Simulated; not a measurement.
## Relaxing AlSi₃

Theory: DFT PBE, scalar-relativistic, plane waves, PAW. Cutoff 420 eV, Γ-centred k mesh, Gaussian smearing, no spin polarisation in the final step.

The start puts AlSi₃ on the A15 structure type (Pm-3n, No. 223), with Al in place of Si, Si in place of Cr, at a guessed volume.

```yaml
crystal:
  lattice:
    - [4.98334, 0.00000, 0.00000]
    - [0.00000, 4.98334, 0.00000]
    - [0.00000, 0.00000, 4.98334]
  atoms:
    - { symbol: Al, position: [0.00000, 0.00000, 0.00000] }
    - { symbol: Al, position: [0.50000, 0.50000, 0.50000] }
    - { symbol: Si, position: [0.00000, 0.50000, 0.25000] }
    - { symbol: Si, position: [0.00000, 0.50000, 0.75000] }
    - { symbol: Si, position: [0.25000, 0.00000, 0.50000] }
    - { symbol: Si, position: [0.75000, 0.00000, 0.50000] }
    - { symbol: Si, position: [0.50000, 0.75000, 0.00000] }
    - { symbol: Si, position: [0.50000, 0.25000, 0.00000] }
```

Cell and atoms relax at zero pressure; the relaxation can't lower the symmetry of the start.

Energies over the elements count from the elements' standard structures at the same level, with no empirical corrections.

Q: Which crystal results?

A: It keeps Pm-3n (No. 223). The result has the A15 structure. Conventional cell: a = 4.957 Å. Around Al lie 12 Si at 2.77 Å; Si has 2 Si at 2.48 Å, 4 Al at 2.77 Å and 8 Si at 3.04 Å.

Space group Pm-3n (No. 223). a = 4.957 Å, b = 4.957 Å, c = 4.957 Å, α = 90.00°, β = 90.00°, γ = 90.00°
```tsv
atom	site	symmetry	x	y	z
Al	2a	m-3.	0.0000	0.0000	0.0000
Si	6c	-4m.2	0.0000	0.5000	0.2500
```

Q: What are its volume, energy, density and gap?

A: The volume per atom is 15.23 Å³ and the density is 3.03 g/cm³. The energy over the elements is 0.42 eV/atom and the gap on the 8×8×8 mesh is 0 eV (a metal).

The final run used a 8×8×8 mesh on its 8-atom cell and 0.10 eV smearing. The k mesh leaves about 4 meV/atom of noise in metals. Symmetry constrained the relaxation, so the result can be a saddle point.

Cost: 2 runs of about 0.46 core-minutes in all, on Arm Neoverse V1 (shared hosts).